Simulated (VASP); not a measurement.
# Mo4Se9 in VASP: notebook

The runs below take Mo4Se9 through single point, with PBE.

Program: VASP 6.6.1. These are calculated values, not measurements. Logs are shortened: lines on timing, memory, paths and dates and some standing lists are left out, and cuts for length are marked.

## Step 1: Starting point

The cell holds a slab with vacuum, 13 atoms: a = 6.640 Å, b = 6.640 Å, c = 15.150 Å, α = 90.00°, β = 90.00°, γ = 120.00°.

The cell was built by a generator and needn't be a form met in nature.

## Step 2: Single point, PBE

Input file INCAR:

```
PREC     = Accurate       # precision mode
ENCUT    = 520            # plane-wave cutoff, eV
EDIFF    = 1E-6           # SCF threshold, eV
ISMEAR   = -1             # smearing method
SIGMA    = 0.05           # smearing width, eV
LREAL    = False          # projectors in reciprocal space
LASPH    = True           # aspherical terms in the spheres
NELM     = 100            # most SCF steps
ALGO     = Fast           # electronic algorithm
ISIF     = 2              # what is computed and relaxed
LWAVE    = False          # write WAVECAR
LCHARG   = True           # write CHGCAR
GGA      = PE             # functional
LELF     = True           # ELF
LVHAR    = True         
NBANDS   = 67             # bands
```

Input file KPOINTS:

```
regular mesh
0
Gamma
  2 2 1
```

Input file POSCAR:

```
Mo4Se9
1.0
    6.6400000000      0.0000000000      0.0000000000
   -3.3200000000      5.7504090000      0.0000000000
    0.0000000000      0.0000000000     15.1500000000
Mo Se
4 9
Direct
    0.0159273151      0.0325110677      0.1662476647
    0.0156583045      0.5214188265      0.1663244476
    0.5121784837      0.0247415495      0.1671576013
    0.5049461580      0.5213754398      0.1663440307
    0.3452065117      0.1919468928      0.2777502097
    0.3465685255      0.1908542651      0.0556518417
    0.3448626549      0.6904141122      0.2778188053
    0.3462090141      0.6931632616      0.0556510393
    0.8464414097      0.1921318819      0.2777663214
    0.8438029656      0.1909820599      0.0556119414
    0.8456294126      0.6921479043      0.2720016459
    0.8454782590      0.6919539281      0.0589287100
   -0.1540062146     -0.3051259895      0.4205675411
```

Potentials or basis: VASP PAW PBE potentials, release 64 (Mo_sv, Se).

Started as:

```sh
$ cat potpaw_PBE.64/Mo_sv/POTCAR potpaw_PBE.64/Se/POTCAR > POTCAR
$ mpirun -np 1 vasp_std > vasp.out
```

OUTCAR:

```text
PREC = Accurate
   ENCUT = 520
   EDIFF = 1E-6
   ISMEAR = -1
   LREAL = False
   LASPH = True
   NELM = 100
   ISIF = 2
   GGA = PE

 ion  position               nearest neighbor table
   1  0.016  0.033  0.166-  11 2.53   6 2.53  10 2.53   9 2.54   5 2.54  12 2.55   4 3.25   2 3.25
                             3 3.32   3 3.32   2 3.39   4 3.39
   2  0.016  0.521  0.166-  11 2.53  10 2.53   8 2.53   9 2.54   7 2.54  12 2.55   1 3.25   4 3.25
                             3 3.32   3 3.32   4 3.39   1 3.39
   3  0.512  0.025  0.167-   8 2.55  10 2.55   6 2.55   5 2.55   9 2.55   7 2.55   4 3.32   1 3.32
                             2 3.32   2 3.32   1 3.32   4 3.32
   4  0.505  0.521  0.166-  11 2.53   8 2.54   6 2.54   7 2.54   5 2.54  12 2.55   1 3.25   2 3.25
                             3 3.32   3 3.32   2 3.39   1 3.39
   5  0.345  0.192  0.278-   4 2.54   1 2.54   3 2.55
   6  0.347  0.191  0.056-   1 2.53   4 2.54   3 2.55
   7  0.345  0.690  0.278-   4 2.54   2 2.54   3 2.55
   8  0.346  0.693  0.056-   2 2.53   4 2.54   3 2.55
   9  0.846  0.192  0.278-   2 2.54   1 2.54   3 2.55
  10  0.844  0.191  0.056-   1 2.53   2 2.53   3 2.55
  11  0.846  0.692  0.272-  13 2.25   1 2.53   4 2.53   2 2.53
  12  0.845  0.692  0.059-   1 2.55   4 2.55   2 2.55
  13  0.846  0.695  0.421-  11 2.25

  LATTYP: Found a hexagonal cell.
 ALAT       =     6.6400000000
 C/A-ratio  =     2.2816265060

  Lattice vectors:

 A1 = (   6.6400000000,   0.0000000000,   0.0000000000)
 A2 = (  -3.3200000000,   5.7504090000,   0.0000000000)
 A3 = (   0.0000000000,   0.0000000000,  15.1500000000)

Analysis of symmetry for initial positions (statically):
=====================================================================
 Subroutine PRICEL returns:
 Original cell was already a primitive cell.

 Routine SETGRP: Setting up the symmetry group for a
 hexagonal supercell.

 Subroutine GETGRP returns: Found  1 space group operations
 (whereof  1 operations were pure point group operations)
 out of a pool of 24 trial point group operations.

The static configuration has the point symmetry C_1 .

Analysis of symmetry for dynamics (positions and initial velocities):
=====================================================================
 Subroutine PRICEL returns:
 Original cell was already a primitive cell.

 Routine SETGRP: Setting up the symmetry group for a
 hexagonal supercell.

 Subroutine GETGRP returns: Found  1 space group operations
 (whereof  1 operations were pure point group operations)
 out of a pool of 24 trial point group operations.

The dynamic configuration has the point symmetry C_1 .

 Subroutine INISYM returns: Found  1 space group operations
 (whereof  1 operations are pure point group operations),
 and found     1 'primitive' translations

----------------------------------------------------------------------------------------

                                     Primitive cell

  volume of cell :     578.4681

  direct lattice vectors                    reciprocal lattice vectors
     6.640000000  0.000000000  0.000000000     0.150602410  0.086950337  0.000000000
    -3.320000000  5.750409000  0.000000000     0.000000000  0.173900674  0.000000000
     0.000000000  0.000000000 15.150000000     0.000000000  0.000000000  0.066006601

  length of vectors
     6.640000000  6.640000276 15.150000000     0.173900681  0.173900674  0.066006601

  position of ions in fractional coordinates (direct lattice)
     0.015927315  0.032511068  0.166247665
     0.015658305  0.521418827  0.166324448
     0.512178484  0.024741549  0.167157601
     0.504946158  0.521375440  0.166344031
     0.345206512  0.191946893  0.277750210
     0.346568525  0.190854265  0.055651842
     0.344862655  0.690414112  0.277818805
     0.346209014  0.693163262  0.055651039
     0.846441410  0.192131882  0.277766321
     0.843802966  0.190982060  0.055611941
     0.845629413  0.692147904  0.272001646
     0.845478259  0.691953928  0.058928710
     0.845993785  0.694874011  0.420567541

  ion indices of the primitive-cell ions
   primitive index   ion index
                 1           1
                 2           2
                 3           3
                 4           4
                 5           5
                 6           6
                 7           7
                 8           8
                 9           9
                10          10
                11          11
                12          12
                13          13

----------------------------------------------------------------------------------------

 KPOINTS: regular mesh

Automatic generation of k-mesh.
 Grid dimensions read from file:
 generate k-points for:    2    2    1

 Generating k-lattice:

  Cartesian coordinates                     Fractional coordinates (reciprocal lattice)
     0.075301205  0.043475168  0.000000000     0.500000000  0.000000000  0.000000000
     0.000000000  0.086950337  0.000000000     0.000000000  0.500000000  0.000000000
     0.000000000  0.000000000  0.066006601     0.000000000  0.000000000  1.000000000

  Length of vectors
     0.086950341  0.086950337  0.066006601

  Shift w.r.t. Gamma in fractional coordinates (k-lattice)
     0.000000000  0.000000000  0.000000000

 Subroutine IBZKPT returns following result:
 ===========================================

 Found      4 irreducible k-points:

 Following reciprocal coordinates:
            Coordinates               Weight
  0.000000  0.000000  0.000000      1.000000
  0.500000  0.000000  0.000000      1.000000
  0.000000  0.500000  0.000000      1.000000
  0.500000  0.500000  0.000000      1.000000
   k-points           NKPTS =      4   k-points in BZ     NKDIM =      4   number of bands    NBANDS=     67
   number of dos      NEDOS =    301   number of ions     NIONS =     13
   total plane-waves  NPLWV = 300000
   dimension x,y,z NGX =    50 NGY =   50 NGZ =  120
   dimension x,y,z NGXF=   100 NGYF=  100 NGZF=  240
   ions per type =               4   9
   NGX,Y,Z   is equivalent  to a cutoff of  12.52, 12.52, 13.17 a.u.
   NGXF,Y,Z  is equivalent  to a cutoff of  25.04, 25.04, 26.34 a.u.
 SYSTEM =  unknown system
   PREC   = accura    normal or accurate (medium, high low for compatibility)
   ISTART =      0    job   : 0-new  1-cont  2-samecut
   ICHARG =      2    charge: 1-file 2-atom 10-const
   ISPIN  =      1    spin polarized calculation?
   LNONCOLLINEAR =      F non collinear calculations
   LSORBIT =      F    spin-orbit coupling
   LASPH  =      T    aspherical Exc in radial PAW
   ENCUT  =  520.0 eV  38.22 Ry    6.18 a.u.  12.35 12.35 28.17*2*pi/ulx,y,z
   NELM   =    100;   NELMIN=  2; NELMDL= -5     # of ELM steps
   EDIFF  = 0.1E-05   stopping-criterion for ELM
   LREAL  =      F    real-space projection
   EDIFFG = 0.1E-04   stopping-criterion for IOM
   NSW    =      0    number of steps for IOM
   IBRION =     -1    ionic relax: 0-MD 1-quasi-New 2-CG
   NFREE  =      0    steps in history (QN), initial steepest desc. (CG)
   ISIF   =      2    stress and relaxation
   ISYM   =      2    0-nonsym 1-usesym 2-fastsym
   POTIM  = 0.5000    time-step for ionic-motion
   TEBEG  =    0.0;   TEEND  =   0.0 temperature during run
   PSTRESS=    0.0 pullay stress
   NELECT =     110.0000    total number of electrons
   NUPDOWN=      -1.0000    fix difference up-down
   EMIN   =  10.00;   EMAX   =-10.00  energy-range for DOS
   EFERMI =   0.00;   METHOD = LEGACY
   ISMEAR =    -1;   SIGMA  =   0.05  broadening in eV -4-tet -1-fermi 0-gaus
   EFERMI_NEDOS =   21; number of points for ismear=-14 and -15
   IALGO  =     68    algorithm
   IMIX   =      4    mixing-type and parameters
     AMIX     =   0.40;   BMIX     =  1.00
     AMIX_MAG =   1.60;   BMIX_MAG =  1.00
  volume/ion in A,a.u.               =      44.50       300.28
  Fermi-wavevector in a.u.,A,eV,Ry     =   0.941411  1.779009 12.058225  0.886255
  Thomas-Fermi vector in A             =   2.068919
   LORBIT       =      0    0 simple, 1 ext, 2 COOP (PROOUT), +10 PAW based schemes
   GGA     = PE    functional components
   LHFCALC =     F    Hartree Fock is set to
   AEXX    =    0.0000 exact exchange contribution
   IVDW    =     0    specifies the selected vdW correction
   LEPSILON=     F    determine dielectric tensor
   LRPA    =     F    only Hartree local field effects (RPA)
 non-spin polarized calculation
 RMM-DIIS sequential band-by-band and
  energy-cutoff  :      520.00
  volume of cell :      578.47
 maximum number of plane-waves:     15621
 NGX is ok and might be reduce to    50
   NGX = 25   NGY = 25   NGZ = 57

 number of electron     110.0000005 magnetization

 Free energy of the ion-electron system (eV)
  ---------------------------------------------------
  ext. energy  EPLUGINS =         0.00000000
  ---------------------------------------------------
  free energy    TOTEN  =       -82.32414132 eV

  energy without entropy =      -82.32413736  energy(sigma->0) =      -82.32413934

 E-fermi :   0.2699     XC(G=0):  -5.6868

 val. band max:       -0.4127034309   @ k =   0.0000   0.0000   0.0000
 cond. band min:       0.9290935537   @ k =   0.5000   0.5000   0.0000
 fundamental gap:      1.3417969846
 Fermi energy:         0.2698983010

 k-point     1 :       0.0000    0.0000    0.0000
  band No.  band energies     occupation
      1     -61.2902      2.00000
      2     -61.2671      2.00000
      3     -61.2552      2.00000
      4     -61.2544      2.00000
      5     -35.5422      2.00000
      6     -35.5107      2.00000
[... 59 lines left out ...]
     66       2.5678      0.00000
     67       3.1932      0.00000

 k-point     2 :       0.5000    0.0000    0.0000
  band No.  band energies     occupation
      1     -61.2867      2.00000
      2     -61.2667      2.00000
      3     -61.2588      2.00000
      4     -61.2548      2.00000
      5     -35.4899      2.00000
      6     -35.4684      2.00000
[... 59 lines left out ...]
     66       2.2622      0.00000
     67       2.7875      0.00000

 k-point     3 :       0.0000    0.5000    0.0000
  band No.  band energies     occupation
      1     -61.2867      2.00000
      2     -61.2669      2.00000
      3     -61.2582      2.00000
      4     -61.2552      2.00000
      5     -35.4901      2.00000
      6     -35.4681      2.00000
[... 59 lines left out ...]
     66       2.2489      0.00000
     67       2.3479      0.00000

 k-point     4 :       0.5000    0.5000    0.0000
  band No.  band energies     occupation
      1     -61.2867      2.00000
      2     -61.2664      2.00000
      3     -61.2594      2.00000
      4     -61.2545      2.00000
      5     -35.4895      2.00000
      6     -35.4688      2.00000
[... 59 lines left out ...]
     66       2.2954      0.00000
     67       2.8611      0.00000

------------------------ aborting loop because EDIFF is reached ----------------------------------------

  FORCE on cell =-STRESS in cart. coord.  units (eV):
  Direction    XX          YY          ZZ          XY          YZ          ZX
  --------------------------------------------------------------------------------------
  -------------------------------------------------------------------------------------
  Total        0.6354785      0.6517819      0.4552148      0.0012753     -0.0013756     -0.0098561
  in kB        1.7600782      1.8052338      1.2608037      0.0035322     -0.0038099     -0.0272982
  external PRESSURE =       1.6087052 kB  Pullay stress =       0.0000000 kB

 VOLUME and BASIS-vectors are now :
 -----------------------------------------------------------------------------
  energy-cutoff  :      520.00
  volume of cell :      578.47
      direct lattice vectors                 reciprocal lattice vectors
     6.640000000  0.000000000  0.000000000     0.150602410  0.086950337  0.000000000
    -3.320000000  5.750409000  0.000000000     0.000000000  0.173900674  0.000000000
     0.000000000  0.000000000 15.150000000     0.000000000  0.000000000  0.066006601

 POSITION                                       TOTAL-FORCE (eV/Angst)
 -----------------------------------------------------------------------------------
     -0.00218      0.18695      2.51865         0.001850     -0.009348      0.004718
     -1.62714      2.99837      2.51982        -0.003937      0.009590     -0.000569
      3.31872      0.14227      2.53244        -0.004014      0.007857      0.002790
      1.62188      2.99812      2.52011         0.006399      0.004122     -0.006751
      1.65491      1.10377      4.20792        -0.006709      0.002327      0.035372
      1.66758      1.09749      0.84313        -0.000651     -0.000251     -0.031056
     -0.00229      3.97016      4.20895         0.000184      0.011288      0.032380
     -0.00247      3.98597      0.84311         0.000533     -0.000060     -0.028266
      4.98249      1.10484      4.20816        -0.001575     -0.003694      0.034894
      4.96879      1.09822      0.84252         0.000122     -0.002733     -0.028229
      3.31705      3.98013      4.12082        -0.001627     -0.002321     -0.027188
      3.31669      3.97902      0.89277         0.005450     -0.008217     -0.033287
      3.31042      3.99581      6.37160         0.003974     -0.008560      0.045192
 -----------------------------------------------------------------------------------
    total drift:                                0.000014     -0.000034     -0.000482

  FREE ENERGIE OF THE ION-ELECTRON SYSTEM (eV)
  ---------------------------------------------------
  free  energy   TOTEN  =       -82.3241413217 eV

  energy  without entropy=      -82.3241373564  energy(sigma->0) =      -82.32413934
```

Run time: 7 min. Hardware: 1 thread of Intel Xeon Platinum 8488C (Sapphire Rapids), shared host; peak memory 0.67 GiB.

Results:

```yaml
Free_energy: -82.3241 eV
Largest_force: 0.046 eV/Å
Band_gap_on_the_k_mesh: 1.34 eV, indirect (least direct gap 1.36 eV)
```

Forces in eV/Å, atoms in the order of the input:
```
Mo   0.002 -0.009  0.005
Mo  -0.004  0.010 -0.001
Mo  -0.004  0.008  0.003
Mo   0.006  0.004 -0.007
Se  -0.007  0.002  0.035
Se  -0.001  0.000 -0.031
Se   0.000  0.011  0.032
Se   0.001  0.000 -0.028
Se  -0.002 -0.004  0.035
Se   0.000 -0.003 -0.028
Se  -0.002 -0.002 -0.027
Se   0.005 -0.008 -0.033
Se   0.004 -0.009  0.045
```

Levels at points of the mesh, in eV from the valence-band top:
| k point | band 51 | band 52 | band 53 | band 54 | band 55 | band 56 | band 57 | band 58 | band 59 | band 60 |
| --- | --- | --- | --- | --- | --- | --- | --- | --- | --- | --- |
| (0.00, 0.00, 0.00) | -0.78 | -0.63 | -0.36 | 0.00 | 0.00 | 1.74 | 1.84 | 1.84 | 2.12 | 2.29 |
| (0.50, 0.00, 0.00) | -0.82 | -0.67 | -0.52 | -0.09 | -0.02 | 1.34 | 1.77 | 1.77 | 1.91 | 2.10 |
| (0.00, 0.50, 0.00) | -0.82 | -0.67 | -0.52 | -0.09 | -0.02 | 1.35 | 1.76 | 1.77 | 1.91 | 2.11 |
| (0.50, 0.50, 0.00) | -0.82 | -0.67 | -0.52 | -0.09 | -0.01 | 1.34 | 1.77 | 1.78 | 1.91 | 2.11 |

Caveat: the k mesh is coarse (spacing up to 0.55 Å⁻¹), so the values aren't converged.

## Step 3: Single point, PBE

Input file INCAR:

```
PREC = Accurate ; ENCUT = 520
EDIFF = 1E-6 ; ISMEAR = -1
SIGMA = 0.05 ; LREAL = F
LASPH = T ; NELM = 100
ALGO = Fast ; ISIF = 2
LWAVE = F ; LCHARG = F
GGA = PE ; NBANDS = 67
```

KPOINTS is that of step 2.

Input file POSCAR:

```
Mo4Se9
1.0
    6.6400000000      0.0000000000      0.0000000000
   -3.3200000000      5.7504090000      0.0000000000
    0.0000000000      0.0000000000     15.1500000000
Mo Se
4 9
Direct
    0.0159273767      0.0325110788      0.1662476568
    0.0156584014      0.5214189112      0.1663244224
    0.5121784530      0.0247415445      0.1671576238
    0.5049461518      0.5213754361      0.1663440264
    0.3452065668      0.1919468685      0.2777502310
    0.3465685409      0.1908542505      0.0556518152
    0.3448626697      0.6904141949      0.2778188119
    0.3462090180      0.6931632167      0.0556510231
    0.8464414012      0.1921318988      0.2777663366
    0.8438029314      0.1909820675      0.0556119472
    0.8456294140      0.6921479846      0.2720016502
    0.8454783111      0.6919539115      0.0589287129
   -0.1540061971     -0.3051259484      0.4205675248
```

Potentials or basis: VASP PAW PBE potentials, release 64 (Mo_sv, Se).

Started as:

```sh
$ cat potpaw_PBE.64/Mo_sv/POTCAR potpaw_PBE.64/Se/POTCAR > POTCAR
$ mpirun -np 1 vasp_std > vasp.out
```

Run time: 6.1 min. Hardware: 1 thread of Intel Xeon Platinum 8488C (Sapphire Rapids), shared host; peak memory 0.66 GiB.

It converged, with:

```
Free energy            : -82.3241 eV
Largest force          : 0.046 eV/Å
Band gap on the k mesh : 1.34 eV, indirect (least direct gap 1.36 eV)
```

Forces in eV/Å, atoms in the order of the input:
```
Mo   0.002 -0.009  0.005
Mo  -0.004  0.010 -0.001
Mo  -0.004  0.008  0.003
Mo   0.006  0.004 -0.007
Se  -0.007  0.002  0.035
Se  -0.001  0.000 -0.031
Se   0.000  0.011  0.032
Se   0.001  0.000 -0.028
Se  -0.002 -0.004  0.035
Se   0.000 -0.003 -0.028
Se  -0.002 -0.002 -0.027
Se   0.005 -0.008 -0.033
Se   0.004 -0.009  0.045
```

Levels at points of the mesh, in eV from the valence-band top:
```
           k point  band 51  band 52  band 53  band 54  band 55  band 56  band 57  band 58  band 59  band 60
(0.00, 0.00, 0.00)    -0.78    -0.63    -0.36     0.00     0.00     1.74     1.84     1.84     2.12     2.29
(0.50, 0.00, 0.00)    -0.82    -0.67    -0.52    -0.09    -0.02     1.34     1.77     1.77     1.91     2.10
(0.00, 0.50, 0.00)    -0.82    -0.67    -0.52    -0.09    -0.02     1.35     1.76     1.77     1.91     2.11
(0.50, 0.50, 0.00)    -0.82    -0.67    -0.52    -0.09    -0.01     1.34     1.77     1.78     1.91     2.11
```

Caveat: the k mesh is coarse (spacing up to 0.55 Å⁻¹), so the values aren't converged. A hybrid or GW would open this gap; PBE tends to underestimate it.
